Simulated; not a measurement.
# NiPdF6: one geometry, two states

An SCF can end in more than one state. Here NiPdF6, a cell made from a known one by a point change, is run from each state found earlier: which lies lowest, and what else changes?

Program: an electronic-structure code. Level of theory: DFT, PBE, with U_eff = 2.12 eV on Ni d, U_eff = 2.09 eV on Pd d, plane waves, PAW. These are calculated values, not measurements.

## (1) The system as given

Cell: a = 4.920 Å, b = 4.655 Å, c = 5.370 Å, α = 67.16°, β = 117.45°, γ = 115.21°. First neighbours, in Å: Ni1: 6 F at 1.82 to 2.04; F2: 1 Pd at 1.93, 1 Ni at 2.04; F3: 1 Pd at 1.80, 1 Ni at 1.97; F4: 1 Ni at 1.82, 1 Pd at 1.92; F5: 1 Ni at 2.02, 1 Pd at 2.11; F6: 1 Pd at 1.86, 1 Ni at 1.92; F7: 1 Ni at 1.87, 1 Pd at 1.89; Pd8: 6 F at 1.80 to 2.11.

Coordinates:

```
Ni F Pd
1.0
     4.91108    0.27518   -0.08945
    -2.21722    4.09225   -0.08457
    -2.45884    1.13427    4.63722
Ni F Pd
1 6 1
Cartesian
  0.1037 2.7631 2.2657
  -0.9050 1.4215 3.4197
  1.6576 2.6297 3.4666
  -0.4335 4.1219 3.3526
  1.0895 4.0211 1.0357
  -1.4090 2.9186 1.0898
  0.6756 1.3900 1.1262
  -2.4029 1.1688 4.6072
```

The states: A, Ni1 up (collinear spin); B, no atom with a moment over 0.3 μB (no spin polarisation). Each run reads its own saved solution as saved_state.

## (2) State A: the run

File input.yaml:

```yaml
crystal:
  lattice:
    - [4.911077, 0.275183, -0.089451]
    - [-2.217223, 4.092247, -0.084565]
    - [-2.458838, 1.134268, 4.637222]
  atoms:
    - { symbol: Ni, position: [0.501269, 0.50086, 0.507386] }
    - { symbol: F, position: [0.244676, 0.124569, 0.744432] }
    - { symbol: F, position: [0.890331, 0.368911, 0.771461] }
    - { symbol: F, position: [0.62863, 0.757385, 0.748921] }
    - { symbol: F, position: [0.738182, 0.862754, 0.253321] }
    - { symbol: F, position: [0.124803, 0.635792, 0.249005] }
    - { symbol: F, position: [0.37512, 0.24388, 0.254543] }
    - { symbol: Pd, position: [0.012532, 0.009278, 0.99393] }
kpoints:
  mp_grid: { grid: [4, 5, 4], shift: [0.0, 0.0, 0.0] }
magnetization:
  spin_polarized: true
scf:
  occupations: { method: fermi_dirac, width: 0.0195 }
  lower_state_search: "off"
  max_iter: 200
hamiltonian:
  pseudopotentials: { kind: paw }
  xc: pbe
  hubbard:
    projectors: all-electron-ortho-atomic
    sites:
      - { species: Ni, l: d, u_eff: 2.12 }
      - { species: Pd, l: d, u_eff: 2.09 }
basis:
  ecutwfc: 420
  fft_grid_basis: typed
output:
  forces: true
  stress: true
  eigenvalues: true
  populations: true
  elf: true
  write_potential: true
  volumetric_format: npy
  dos:
    e_range: [-12, 8]
    de: 0.05
    projected: { site_lists: { F: [F], Ni: [Ni], Pd: [Pd] } }
checkpoint:
  read: saved_state
```

What it wrote, shortened:

```text
Warning: checkpoint.read: basis.xc_grid differs: saved 1, current 2 (points along each axis for each point of the dense box; where the key is left out runs that use forces, runs that use the stress, dielectric runs by a finite field, finite-displacement phonons, runs of [...]
Warning: RAYON_NUM_THREADS=1 ignored (pool sized by the plan → 1); use --threads N
Ni: projections on atomic orbitals take those of the free atom [Ne] 3s2 3p6 3d8 4s2, of charge +0.00 (hamiltonian.pseudopotentials.projection_atoms); the dataset's partial waves leave at most 1.6e-6 of an orbital's norm unspanned inside its sphere
F: projections on atomic orbitals take those of the free atom [He] 2s2 2p5, of charge +0.00 (hamiltonian.pseudopotentials.projection_atoms); the dataset's partial waves leave at most 1.6e-8 of an orbital's norm unspanned inside its sphere
Pd: projections on atomic orbitals take those of the free atom [Ar 3d10] 4s2 4p6 4d10, of charge +0.00 (hamiltonian.pseudopotentials.projection_atoms); the dataset's partial waves leave at most 1.0e-5 of an orbital's norm unspanned inside its sphere
band count auto-derived: 49 (N_el = 78.0; filled up to band 39; 47 by the electrons, moments and atoms)
[...]
Pseudopotentials: kind: paw
Pseudopotential: Ni, paw, valence charge 18, recommended cutoff 420 eV (normal), Ni.paw
Pseudopotential: F, paw, valence charge 7, recommended cutoff 420 eV (normal), F.paw
Pseudopotential: Pd, paw, valence charge 18, recommended cutoff 420 eV (normal), Pd.paw
Functional definition: PBE
[...]
Crystal: 8 atoms, lattice volume = 95.878 Å³
[...]
SCF iter  13: F=-17655.282951 eV  HF=-17655.282952 eV  |F-HF|=4.18e-8  |Δ(HF+E_count)|=   7.57e-9  Δρ=4.27e-6 (↑3.69e-6 ↓4.27e-6)  dr2=4.89e-8  dr2_m=1.20e-9  M=2.000 μB ∫|m|=2.065 μB  ethr=1.10e-10  ⟨swp⟩=5.1  Hψ=23874  notcnv=0
[...]
SCF converged after 13 iterations
Magnetization: 2.0000 μB (40.0000 up, 38.0000 down)
Absolute magnetization: 2.0687 μB (∫|ρ↑−ρ↓|, with the PAW one-centre terms)
Spin contamination: 0.0199 ħ² per cell (⟨S²⟩ above its minimum at these occupations)
[...]
Free energy (F): -17655.282951 eV
[...]
E sigma→0 (E₀):  -17655.282951 eV
Fermi energy:    5.062889 eV
[...]
--- Forces (eV/Å), atoms counted from 1 ---
  atom   1  Ni     0.43324517    -0.34404074    -0.51616616
  atom   2  F      0.47788786    -0.12720198    -0.11359222
  atom   3  F     -1.32905366     2.39340685    -2.00547949
  atom   4  F     -0.82988895     0.68029746     0.40373657
  atom   5  F      0.78346651     0.62482940    -0.69978774
  atom   6  F      0.50352448    -1.35217416     0.69782308
  atom   7  F      1.04047761     0.17471872     0.11898323
  atom   8  Pd    -1.07965257    -2.04982109     2.11447033
[...]
--- Stress (GPa, compression-positive) ---
        8.252219      -8.625332       8.791360
       -8.625283      18.338541       1.375696
        8.791288       1.375795      10.856349
  P = ⅓ Tr σ = 12.4824 GPa (124.824 kbar)
--- Band table (eV; the first three rows and the last of 84) ---
[...]
Occupation matrices written to <dir>
--- Löwdin populations: 8 sites ---
  site symbol       q [e]    m [muB]
     0     Ni     16.5978     1.6097
     1      F      7.5130     0.0451
     2      F      7.5117     0.0431
     3      F      7.5172     0.0597
     4      F      7.5523     0.0412
     5      F      7.5281     0.0554
     6      F      7.5147     0.0448
     7     Pd     15.8950     0.0909
  spilling = 0.004745 (of n_electrons = 78.000000)
```

Wall time 24 s (1 thread of an x86-64 CPU, shared host); peak memory 0.66 GiB.

## (3) State A: levels and charges

States per cell by energy window, from dos.tsv and pdos.tsv (tetrahedra; eV from the Fermi level):

```tsv
from	to	total	up	down	F p	Ni d	Pd d
-9.0	-8.0	0.17	0.17	0.01	0.10	0.01	0.05
-8.0	-7.0	3.79	1.84	1.96	2.32	0.20	1.10
-7.0	-6.0	5.83	3.48	2.35	3.22	0.36	2.12
-6.0	-5.0	6.41	2.84	3.57	4.48	0.42	1.37
-5.0	-4.0	4.78	2.91	1.87	3.54	0.94	0.22
-4.0	-3.0	7.28	3.42	3.86	5.99	0.85	0.36
-3.0	-2.0	9.17	4.74	4.43	7.28	1.14	0.64
-2.0	-1.0	9.14	5.57	3.58	5.18	2.32	1.51
-1.0	0.0	3.42	1.03	2.38	1.24	1.88	0.25
0.0	1.0	1.64	0.64	1.00	0.67	0.15	0.74
1.0	2.0	2.00	1.00	1.00	0.77	0.23	0.88
2.0	3.0	1.42	0.36	1.06	0.37	0.80	0.21
3.0	4.0	0.94	0.00	0.94	0.25	0.59	0.08
```

On the mesh the valence top lies at -0.61 eV and the conduction bottom at 0.59 eV on this scale.

By element, from the tables in the log (a charge is positive for electrons lost): Löwdin charges also hold the electrons that the projection spills.

```tsv
element	atoms	Löwdin charge (e)	sphere moment, size (μB)
Ni	1	+1.40	1.56
F	6	-0.55 to -0.51	0.03 to 0.04
Pd	1	+2.11	0.08
```

Löwdin charges rest on a small set of atomic orbitals that misses 0.5 % of the electrons, so they need not add up to the cell's charge and can differ from Bader's even in sign.

Eigenvalues of the corrected shells' occupation matrices:

```tsv
atom	shell	spin	eigenvalues
Ni1	d	up	0.94 0.96 1.00 1.00 1.00
Ni1	d	down	0.15 0.18 0.96 0.98 1.00
Pd8	d	up	0.50 0.55 0.98 0.98 0.98
Pd8	d	down	0.47 0.49 0.98 0.98 0.98
```

The main site moments: Ni1 up.

## (4) Run from state B

Edit input.yaml of step 2 so:

```diff
@@ -17,3 +17,3 @@
 magnetization:
-  spin_polarized: true
+  spin_polarized: false
 scf:
```

What it wrote, shortened:

```text
Warning: checkpoint.read: basis.xc_grid differs: saved 1, current 2 (points along each axis for each point of the dense box; where the key is left out runs that use forces, runs that use the stress, dielectric runs by a finite field, finite-displacement phonons, runs of [...]
Warning: RAYON_NUM_THREADS=1 ignored (pool sized by the plan → 1); use --threads N
Ni: projections on atomic orbitals take those of the free atom [Ne] 3s2 3p6 3d8 4s2, of charge +0.00 (hamiltonian.pseudopotentials.projection_atoms); the dataset's partial waves leave at most 1.6e-6 of an orbital's norm unspanned inside its sphere
F: projections on atomic orbitals take those of the free atom [He] 2s2 2p5, of charge +0.00 (hamiltonian.pseudopotentials.projection_atoms); the dataset's partial waves leave at most 1.6e-8 of an orbital's norm unspanned inside its sphere
[...]
Entropy (-TS):   -0.005522 eV (-0.690 meV/atom)
Fermi energy:    5.297149 eV
[...]
--- Forces (eV/Å), atoms counted from 1 ---
  atom   1  Ni     0.42684060    -0.26148446    -0.61589330
  atom   2  F      1.15470698     0.40359024    -0.75297122
  atom   3  F     -1.90047107     2.57807475    -2.50606548
  atom   4  F     -0.75318947    -0.62496302    -0.53445964
  atom   5  F      0.27111910     0.08630142    -0.12748944
  atom   6  F      1.04621774    -1.55134674     1.34076948
  atom   7  F      0.87883589     1.36070165     1.12039015
  atom   8  Pd    -1.12400315    -1.99109235     2.07566191
[...]
--- Stress (GPa, compression-positive) ---
        8.143888      -5.872265       7.111370
       -5.872202      15.654496      -0.680089
        7.111397      -0.680116       9.752675
  P = ⅓ Tr σ = 11.1837 GPa (111.837 kbar)
--- Band table (eV; the first three rows and the last of 42) ---
[...]
Occupation matrices written to <dir>
--- Löwdin populations: 8 sites ---
  site symbol       q [e]
     0     Ni     16.6700
     1      F      7.5165
     2      F      7.4839
     3      F      7.4805
     4      F      7.5421
     5      F      7.4921
     6      F      7.4851
     7     Pd     15.9788
  spilling = 0.004500 (of n_electrons = 78.000000)
```

It took 11 s on 1 thread of an x86-64 CPU, shared host; peak memory 0.55 GiB.

## (5) State B: levels and charges

Counts of states in windows (eV from the Fermi level; tetrahedra), total and projected:

```tsv
from	to	total	F p	Ni d	Pd d
-8.0	-7.0	3.15	2.08	0.15	0.79
-7.0	-6.0	7.31	4.52	0.35	2.27
-6.0	-5.0	5.50	4.12	0.37	0.91
-5.0	-4.0	6.42	5.00	1.06	0.27
-4.0	-3.0	7.70	6.67	0.61	0.36
-3.0	-2.0	7.38	5.29	1.22	0.79
-2.0	-1.0	9.65	4.38	3.42	1.74
-1.0	0.0	1.96	0.56	1.00	0.32
0.0	1.0	2.32	0.69	1.26	0.29
1.0	2.0	2.59	1.06	0.32	1.08
2.0	3.0	1.13	0.48	0.12	0.48
3.0	4.0	0.00	0.00	0.00	0.00
4.0	5.0	0.00	0.00	0.00	0.00
```

By element, from the tables in the log (a charge is positive for electrons lost): Löwdin charges also hold the electrons that the projection spills.

```tsv
element	atoms	Löwdin charge (e)
Ni	1	+1.33
F	6	-0.54 to -0.48
Pd	1	+2.02
```

The Löwdin projection spills 0.4 % of the electrons and depends on the orbitals chosen; where it disagrees with Bader's partition, neither is an observable.

Occupation eigenvalues of the Hubbard shells:

```tsv
atom	shell	spin	eigenvalues
Ni1	d	each	0.45 0.68 0.99 0.99 1.00
Pd8	d	each	0.47 0.58 0.97 0.98 0.98
```

## (6) Results

```tsv
state	free energy (meV/atom)	largest site moment (μB)	size of the net moment (μB/cell)	gap (eV)	pressure (GPa)	largest force (eV/Å)	SCF cycles
A	0.0	1.56	2.00	1.20	12.5	3.39	13
B	139.5	–	–	metal	11.2	4.07	15
```

**Reading.** State A wins by 139.5 meV per atom over B. They differ in kind: A is gapped, B is a metal. The atoms are far from rest (forces to 4.1 eV/Å), so order and character hold for this geometry alone. At the same volume their pressures differ by 1.3 GPa, the state with the larger moments having the higher pressure, so it wants the larger volume. Not all runs allow spin: where it is off, the gap in energy is mostly the cost of forbidding moments, not two ends of one search.

Limits of this run: gaps of Fe, Co and Ni magnets can come out low on these datasets; the k mesh is coarse for a cell without a gap.
